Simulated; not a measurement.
## Ni, omega (AlB2-type): geometry optimisation

Level of theory: DFT, RPBE, plane waves (420 eV) with PAW, scalar-relativistic. The PAW files were generated under PBE, with cores re-solved for the functional.

k-point mesh 9×9×13, Fermi-Dirac smearing 0.05 eV, starting moments 0.80 ×3 μB. Cell and atoms relax.

Starting structure:

```
Ni
1.0
     3.95407    0.00000    0.00000
    -1.97704    3.42433    0.00000
     0.00000    0.00000    2.42385
Ni
3
Direct
  0.00000 0.00000 0.00000
  0.33333 0.66667 0.50000
  0.66667 0.33333 0.50000
```

Question: The pressure at the start is 8.8 GPa. By how much does the volume change?

Answer: From 10.94 to 11.45 Å³ per atom, 4.7 %. The final cell has a = 4.029 Å, c = 2.443 Å (c/a = 0.606).

Question: How much energy does the relaxation gain?

Answer: 14.4 meV per atom.

Path of the relaxation (the plane waves are chosen anew near the end, which can shift the energy a little):

```
step  E − E(final) (meV/atom)  V (Å³/atom)  P (GPa)  max force (eV/Å)
   0                    14.44       10.940     8.82             0.000
   1                     3.87       11.189     4.26             0.000
   2                     0.25       11.432     0.34             0.000
   3                     0.23       11.455    -0.01             0.000
   4                     0.00       11.455    -0.05             0.000
   5                     0.00       11.452    -0.01             0.000
   6                     0.00       11.452    -0.01             0.000
```

Question: Which magnetic state does it end in?

Answer: ferromagnetic, net 0.66 μB per atom; moments 0.72 ×2, 0.67 μB.

Cost: the RPBE relaxation behind this (3 atoms in its input) needed 36 s (wall time) on 2 threads of Intel Xeon 6975P-C (Granite Rapids). The host was shared, and the program was a development build.
